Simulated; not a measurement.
All numbers below come from DFT PBE, scalar-relativistic, plane waves, PAW. Settings: cutoff 420 eV, Γ-centred meshes spaced at most about 0.3 Å⁻¹ (2π included), Gaussian smearing. No spin polarisation.

All energies are static (0 K, no zero-point motion).

Two forms of Be3ZnTe4 were relaxed alike.

A.

```xyz
16
Lattice="8.1650 0.0000 0.0000 0.0000 7.0618 0.0000 0.0000 0.0000 6.7291" Properties=species:S:1:pos:R:3 pbc="T T T"
Be    6.1299    4.6902    3.3645
Be    2.0350    4.6902    3.3645
Be    0.0000    1.2242    3.3668
Be    2.0475    2.3716    6.7291
Be    6.1175    2.3716    6.7291
Be    4.0825    5.8376    0.0023
Zn    4.0825    1.1613    3.3827
Zn    0.0000    5.9005    0.0181
Te    6.0179    4.6508    5.8315
Te    2.1470    4.6508    5.8315
Te    0.0000    5.9235    2.6718
Te    4.0825    5.7322    2.4675
Te    1.9354    2.4110    2.4670
Te    6.2295    2.4110    2.4670
Te    4.0825    1.1383    6.0363
Te    0.0000    1.3297    5.8321
```

B.

```xyz
8
Lattice="5.7956 0.0000 0.0000 0.0000 5.7956 0.0000 0.0000 0.0000 5.7956" Properties=species:S:1:pos:R:3 pbc="T T T"
Be    0.0000    2.8978    0.0000
Be    0.0000    0.0000    2.8978
Be    2.8978    0.0000    0.0000
Zn    2.8978    2.8978    2.8978
Te    1.3872    4.4084    4.4084
Te    1.3872    1.3872    1.3872
Te    4.4084    4.4084    1.3872
Te    4.4084    1.3872    4.4084
```

**Question.** Which is lower in energy, and by how much?

**Answer.** A is lower, by 6 meV/atom. A has Be and Zn ordered on wurtzite sites, space group Pmn2_1 (No. 31), 24.2 Å³/atom and a gap of 1.81 eV on its mesh; B has Be and Zn ordered on zinc blende sites, space group P-43m (No. 215), 24.3 Å³/atom and a gap of 1.88 eV. In A, Be on a site of symmetry 1 is surrounded by 4 Te at 2.45–2.48 Å; Zn has 4 Te at 2.65 Å; Te on a site of symmetry 1 is surrounded by 3 Be at 2.44–2.47 Å and 1 Zn at 2.65 Å; 3 more sites not described. In B, Be is surrounded by 4 Te at 2.48 Å; Zn has 4 Te at 2.62 Å; around Te lie 3 Be at 2.48 Å and 1 Zn at 2.62 Å. Both come from invented guesses.

These runs have no spin–orbit coupling, which can matter for Te. Kohn–Sham gaps at this level usually fall short of measured ones. The missing spin–orbit coupling can work the other way here. Cells relaxed within their symmetry can be saddle points.
